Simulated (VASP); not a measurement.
# Ag: surface energy

Ag, slab, 8 atoms in the cell. PBE; PAW potentials Ag (PBE set).

Crystal: Ag, Fm-3m; Vacuum (Å): 12; k-point spacing in the plane (1/Å): 0.25; Face: (1 0 0); Atomic planes: 8; Free planes on each face: all; Starting cell: bulk cell relaxed first with the same functional.

## Input

INCAR.step1:
```
ALGO     = Normal         # electronic algorithm
EDIFF    = 1E-7           # SCF threshold, eV
ENCUT    = 380            # plane-wave cutoff, eV
GGA      = PE             # functional
ISMEAR   = 1              # smearing method
KPAR     = 4            
LASPH    = True           # aspherical terms in the spheres
LCHARG   = False          # write CHGCAR
LREAL    = False          # projectors in reciprocal space
LWAVE    = False          # write WAVECAR
NELM     = 120            # most SCF steps
PREC     = Accurate       # precision mode
SIGMA    = 0.1            # smearing width, eV
```

INCAR.step3, as INCAR.step1 but for:
```
+ AMIN = 0.01
+ DIPOL = 0.5 0.5 0.5
+ EDIFFG = -0.005
+ IBRION = 2
+ IDIPOL = 3
+ ISIF = 2
+ LDIPOL = True
+ LVACPOTAV = True
+ LVHAR = True
+ NSW = 80
```

KPOINTS.step1:
```
Automatic mesh
0
Gamma
  9 9 26
  0 0 0
```

KPOINTS.step2:
```
Automatic mesh
0
Gamma
  9 9 1
  0 0 0
```

POSCAR.step1:
```
Ag
1.0
    2.9249191972      0.0000000000      0.0000000000
    0.0000000000      2.9249191972      0.0000000000
    1.4624595987      1.4624595987      2.0682301988
Ag
1
Direct
    0.0000000000      0.0000000000      0.0000000000
```

POSCAR.step2:
```
Ag
1.0
    2.9249191972      0.0000000000      0.0000000000
    0.0000000000      2.9249191972      0.0000000000
    0.0000000000      0.0000000000     26.4776113927
Ag
8
Direct
    0.2500000000      0.2500000000      0.2266065436
    0.7500000000      0.7500000000      0.3047189597
    0.2500000000      0.2500000000      0.3828313758
    0.7500000001      0.7500000001      0.4609437920
    0.2500000001      0.2500000001      0.5390562080
    0.7500000001      0.7500000001      0.6171686242
    0.2500000001      0.2500000001      0.6952810403
    0.7500000001      0.7500000001      0.7733934564
```

Commands (each step's output is kept before the next begins):
```
cat potpaw_PBE.64/Ag/POTCAR > POTCAR
cp INCAR.step1 INCAR
cp KPOINTS.step1 KPOINTS
cp POSCAR.step1 POSCAR
mpirun -np 4 vasp_std > vasp.out
rm WAVECAR CHG
cp KPOINTS.step2 KPOINTS
cp POSCAR.step2 POSCAR
mpirun -np 4 vasp_std > vasp.out
rm WAVECAR CHG
cp INCAR.step3 INCAR
mpirun -np 4 vasp_std > vasp.out
```

## Result

- Surface energy (J/m²): 0.80
- Surface energy, atoms not relaxed (J/m²): 0.81
- Work function, upper and lower face (eV): 4.37, 4.37

Work function: 4.37 eV on both faces.

Spacings from the top against the bulk: -1.2 %, +1.2 %, +0.6 %.

VASP 6.6.1 took 775 s on 4 cores (AMD EPYC 7R43 (Zen 3)), a shared host.
